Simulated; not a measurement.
Cd3TeSe2: balancing the decomposition

Level of theory: DFT PBE, scalar-relativistic, plane waves, PAW. Settings: cutoff 420 eV, Γ-centred meshes spaced at most about 0.3 Å⁻¹ (2π included), Gaussian smearing. No spin polarisation.

Energies over the elements count from the elements' standard structures at the same level, with no fitted energy shifts.

These are static total energies at zero pressure. These runs have no spin–orbit coupling, which can matter for Te. The reference forms of Se and Te are held partly by dispersion forces, which this level lacks.

A trial structure of Cd3TeSe2 (reached from: Te and Se ordered on zinc blende sites; relaxed: space group P3m1 (No. 156), a = 4.482 Å, c = 10.980 Å) has a formation energy of -0.561 eV/atom. At its composition the lowest mixture among the elements and 10 reference phases computed alike (others may be missing) consists of these:

```json
{"phase": "CdSe (F-43m)", "source": "Materials Project", "ΔE_f (eV/atom)": "-0.633"}
{"phase": "CdTe (F-43m)", "source": "COD", "ΔE_f (eV/atom)": "-0.464"}
```

Question: Write the balanced decomposition and find its energy per atom, per formula unit and per mole of formula units.

Answer: Balancing Cd, Te and Se gives Cd3TeSe2 → 2 CdSe + CdTe. The left side holds 6 atoms, and the products take 4/6 (CdSe) and 2/6 (CdTe) of them. The mixture therefore lies at 4/6 × (-0.633) + 2/6 × (-0.464) = -0.577 eV/atom. The reaction energy is -0.577 − (-0.561) = -0.016 eV/atom. Times 6 atoms that is -0.096 eV per Cd3TeSe2, and times 96.485 it is -9 kJ per mole of Cd3TeSe2. Decomposition is downhill, so the trial structure is unstable against this mixture. A margin this small is within the errors of the functional.
